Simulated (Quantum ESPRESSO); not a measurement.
## MoS2 in Quantum ESPRESSO: the effect of Hubbard term

The system is MoS2.

```
Mo S
1.0
     3.14799   -1.92978    0.00000
     3.14799    1.92978    0.00000
    -0.00310    0.00000    4.43933
Mo S
1 2
Direct
  0.00000 0.00000 0.00000
  0.68790 0.68790 0.28890
  0.31210 0.31210 0.71110
```

The cell comes from a database or a generator and needn't be the stable form of this composition.

Alike in all runs:

| Quantity | Value |
| --- | --- |
| Program | Quantum ESPRESSO 7.5 |
| Task | single point |
| Functional | LDA |
| Potentials or basis | GBRV 1.5 LDA |
| Cutoff | 612 eV |
| Density cutoff | 4898 eV |
| k mesh | 6 × 6 × 4 |
| Occupations | gaussian, width 0.05 eV |
| Spin | collinear spin, ferromagnetic start |
| Starting moments | [2.0, 0.0, 0.0] μB |
| Hubbard projectors | atomic |
| Double | 1 |
| Start of the occupations | atomic |
| Moments locked | none |
| Magnetic state asked for | free |
| Form of the LDA correlation | PZ81 |

```csv
Hubbard term,pressure (GPa),moment (μB),largest force (eV/Å)
Mo d U = 1 eV,?,?,?
Mo d U = 2 eV,-5.0,2.02,1.54
Mo d U = 3 eV,-3.7,2.10,1.45
Mo d U = 4 eV,-2.4,2.18,1.40
Mo d U = 5 eV,-0.9,2.27,1.37
Mo d U = 6 eV,0.5,2.35,1.34
Mo d U = 8 eV,3.1,2.46,1.32
```

Question: What does the run with Hubbard term Mo d U = 1 eV give?

Answer: Pressure -8.1 GPa; moment 1.57 μB; largest force 1.57 eV/Å.

Worked out: A straight line through the other rows of the pressure, of slope 1.36 GPa per eV, extrapolates to -6.4 GPa, against the run's -8.1. A parabola through the other rows of the moment, of slope 0.101 μB per eV there, extrapolates to 1.92 μB, against the run's 1.57. A parabola through the other rows of the largest force, of slope -0.092 eV/Å per eV there, extrapolates to 1.62 eV/Å, against the run's 1.57.

Caveats: forces of over 1 eV/Å show positions far from the minimum, so gaps and moduli don't describe the material at rest.

Cost: 7 timed runs behind this (LDA+U single point; inputs of 3 atoms) took 95 s to 2.2 min of wall time each (median 1.8 min), on 2 MPI ranks of Intel Xeon at 2.5 GHz (Skylake/Cascade Lake). The hosts were shared with other jobs.
